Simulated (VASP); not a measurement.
HgS, 2 atoms in the cell. It takes space group Fm-3m (No. 225, cubic). Conventional cell: a = 5.515 Å, b = 5.515 Å, c = 5.515 Å, α = 90.00°, β = 90.00°, γ = 90.00°. Hg (site symmetry m-3m) has 6 S at 2.76 Å as nearest neighbours. S (site symmetry m-3m) is surrounded by 6 Hg at 2.76 Å. The cell was built by a generator and needn't be a form met in nature.

```yaml
Program: VASP 6.6.1
Task: single point
Functional: r2SCAN
Potentials_or_basis: VASP PAW PBE potentials, release 64 (Hg, S)
Cutoff: 520 eV
k_mesh: 8 × 8 × 8
Occupations: fermi-dirac, width 0.02 eV
Spin: no spin polarisation
Dipole_correction: no
Further_INCAR_settings: ALGO = Normal; EDIFF = 1e-06; NBANDS = 16
```

Potentials or basis: VASP PAW PBE potentials, release 64 (Hg, S).

The run is started by

```console
$ cat potpaw_PBE.64/Hg/POTCAR potpaw_PBE.64/S/POTCAR > POTCAR
$ cp INCAR.step1 INCAR
$ mpirun -np 1 vasp_std > vasp.out
$ cp INCAR.step2 INCAR
$ mpirun -np 1 vasp_std > vasp.out
```

Hardware: 1 thread of Intel(R) Xeon(R) Platinum 8488C (Sapphire Rapids), with other jobs on the host.

Task: Estimate the wall time of this run.

Result: Run time: 61 s on 1 thread of Intel(R) Xeon(R) Platinum 8488C (Sapphire Rapids) (shared host), peak memory 0.17 GiB. Counts: scf iterations 8, k points 29.
